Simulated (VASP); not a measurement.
The system is Hf3Ge.

```
Hf Ge
1.0
     6.42523    0.00000    0.00000
    -3.21261    5.56441    0.00000
     0.00000    0.00000    4.81554
Hf Ge
6 2
Direct
  0.15329 0.30658 0.25000
  0.69342 0.84671 0.25000
  0.15329 0.84671 0.25000
  0.84671 0.69342 0.75000
  0.30658 0.15329 0.75000
  0.84671 0.15329 0.75000
  0.33333 0.66667 0.25000
  0.66667 0.33333 0.75000
```

The cell was built by a generator and needn't be a form met in nature.

* Program: VASP 6.6.1
* Task: relaxation of cell and atoms
* Functional: PBE
* Potentials or basis: VASP PAW PBE potentials, release 64 (Hf_pv, Ge_d)
* Cutoff: 520 eV
* k mesh: 3 × 3 × 4
* Occupations: gaussian, width 0.15 eV
* Spin: no spin polarisation

At the start: pressure 58.7 GPa; volume 21.52 Å³/atom.

**Question.** Where does the relaxation end?

**Answer.** Over 17 steps the energy falls by 2269.5 meV/atom and the volume is 31.17 Å³/atom (+44.8 %); space group P6_3/mmc (No. 194, to 0.05 Å).

Step by step:
| step | energy change (eV) | largest force (eV/Å) | pressure (GPa) | volume (Å³) |
| --- | --- | --- | --- | --- |
| 1 | 0.0000 | 12.9962 | 58.68 | 172.17 |
| 2 | 172.5783 | 1.7336 | 1.94 | 432.70 |
| 3 | -7.4381 | 0.3939 | -8.55 | 422.81 |
| 4 | -11.2688 | 1.1008 | -3.68 | 377.52 |
| 5 | -14.8833 | 2.0136 | -1.92 | 305.11 |
| 6 | -17.1469 | 2.2265 | 6.67 | 233.42 |
| 7 | -17.2059 | 2.4253 | 4.54 | 243.28 |
| 8 | -17.2519 | 2.3535 | 5.45 | 238.65 |
| 9 | -17.7383 | 0.0635 | -4.65 | 275.12 |
| 10 | -17.9678 | 0.6493 | -1.49 | 260.88 |
| 11 | -18.1188 | 0.3209 | -0.66 | 253.70 |
| 12 | -18.1503 | 0.1619 | -0.14 | 250.25 |
| 13 | -18.1114 | 0.2632 | 1.40 | 243.43 |
| 14 | -18.1544 | 0.0953 | 0.19 | 248.78 |
| 15 | -18.1545 | 0.0694 | 0.45 | 248.42 |
| 16 | -18.1546 | 0.0830 | -0.36 | 250.23 |
| 17 | -18.1562 | 0.0061 | 0.16 | 249.38 |

Final structure:
```
Hf Ge
1.0
     7.56430    0.00000    0.00000
    -3.78215    6.55087    0.00000
     0.00000    0.00000    5.03262
Hf Ge
6 2
Direct
  0.13285 0.26571 0.25000
  0.73429 0.86715 0.25000
  0.13285 0.86715 0.25000
  0.86715 0.73429 0.75000
  0.26571 0.13285 0.75000
  0.86715 0.13285 0.75000
  0.33333 0.66667 0.25000
  0.66667 0.33333 0.75000
```

Caveat: the k mesh is coarse (spacing up to 0.38 Å⁻¹), so the values aren't converged; the volume moved by over 15 % at a fixed basis, so the end points are rough.

The PBE cell relaxation behind this (8 atoms in its input) needed 15 min (wall time) on one MPI rank of Intel Xeon 6975P-C (Granite Rapids). Launch command: `mpirun -np 1 vasp_std > vasp.out`. The host was shared, so the time is rough.
